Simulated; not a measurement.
## Could BeC₂ exist in this structure?

Plane-wave DFT with scalar-relativistic PAW potentials. The crystal relaxes under PBE to I4/mmm with a = 3.896 Å, c = 4.622 Å, 11.70 Å³/atom. No spin polarisation. The structure is a made-up candidate, not known to be the stable one.

Space group I4/mmm (No. 139). a = 3.896 Å, b = 3.896 Å, c = 4.622 Å, α = 90.00°, β = 90.00°, γ = 90.00°
```csv
atom,site,symmetry,x,y,z
Be,2a,4/mmm,0.0000,0.0000,0.0000
C,4e,4mm,0.0000,0.0000,0.6347
```

**Question.** Test it against the elements, against displacements at the zone centre and against strain.

**Answer.**
- Energy over the elements: 0.823 eV/atom (PBE, standard states in the same functional, gases uncorrected)
- Optical modes at Γ: 2 of 6 imaginary, down to 423i cm⁻¹ (LDA, without the LO-TO term)
- Least eigenvalue of the elastic tensor: 29 GPa (LDA)

It fails: it lies above its elements; atoms can lower the energy by moving within the cell. As a saddle point it would distort to lower symmetry at 0 K, though thermal motion sometimes holds such a structure on average at high temperature. The modes and the tensor belong to cells relaxed at their own level (9.76 Å³/atom for the tensor), not to the cell shown; modes and shear constants soften as a cell grows, so the larger cell shown may fail a test that the smaller one passes.

The cell holds chains, and where no dispersion correction was added their binding is poorly described.

Time and hardware: 7 timed runs behind this needed 0.36 s to 3 min of wall time each (median 4 s), on 1 to 4 threads (processor not recorded). Of these: PBE cell relaxation (3 atoms), 8.7 s on one thread; LDA elastic-constant run (3 atoms), 52 s on one thread; LDA phonon run, 3 min on one thread. This isn't a like-for-like benchmark. The program was a development build.
